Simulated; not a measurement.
# GeRh₂: from a trial structure to a relaxed crystal

The calculation used DFT PBE, scalar-relativistic, plane waves, PAW. Cutoff 420 eV, Γ-centred k mesh, Gaussian smearing, no spin polarisation in the final step.

The start puts GeRh₂ on the beta-cristobalite structure type (Fd-3m, No. 227), with Ge in place of Si, Rh in place of O, at a guessed volume.

```xyz
6
Lattice="0.0000 3.6304 3.6304 3.6304 0.0000 3.6304 3.6304 3.6304 0.0000" Properties=species:S:1:pos:R:3 pbc="T T T"
Ge    3.6304    3.6304    3.6304
Ge    5.4456    5.4456    5.4456
Rh    4.5380    4.5380    4.5380
Rh    4.5380    2.7228    2.7228
Rh    2.7228    2.7228    4.5380
Rh    2.7228    4.5380    2.7228
```

Cell and atoms relax at zero pressure; the relaxation can't lower the symmetry of the start. After a coarse first stage the cell is made exact in the group found at 0.06 Å.

Energies over the elements count from the elements' standard structures at the same level, with no empirical corrections.

Q: Which crystal results?

A: It keeps Fd-3m (No. 227). The result has the beta-cristobalite structure. Conventional cell: a = 10.653 Å. Ge is coordinated by 4 Rh at 2.31 Å; Rh is coordinated by 2 Ge at 2.31 Å.

```
Ge Rh
1.0
     0.00000    5.32655    5.32655
     5.32655    0.00000    5.32655
     5.32655    5.32655    0.00000
Ge Rh
2 4
Direct
  0.50000 0.50000 0.50000
  0.75000 0.75000 0.75000
  0.62500 0.62500 0.62500
  0.12500 0.62500 0.62500
  0.62500 0.62500 0.12500
  0.62500 0.12500 0.62500
```

Q: What are its volume, energy, density and gap?

A: The volume per atom is 50.38 Å³ and the density is 3.06 g/cm³. The energy over the elements is 1.85 eV/atom and the gap on the 6×6×6 mesh is 0 eV (a metal).

The final run used a 6×6×6 mesh on its 6-atom cell and 0.10 eV smearing. For metals, differences of a few meV/atom aren't resolved. Symmetry constrained the relaxation, so the result can be a saddle point. The steps took about 2.8 core-minutes in all.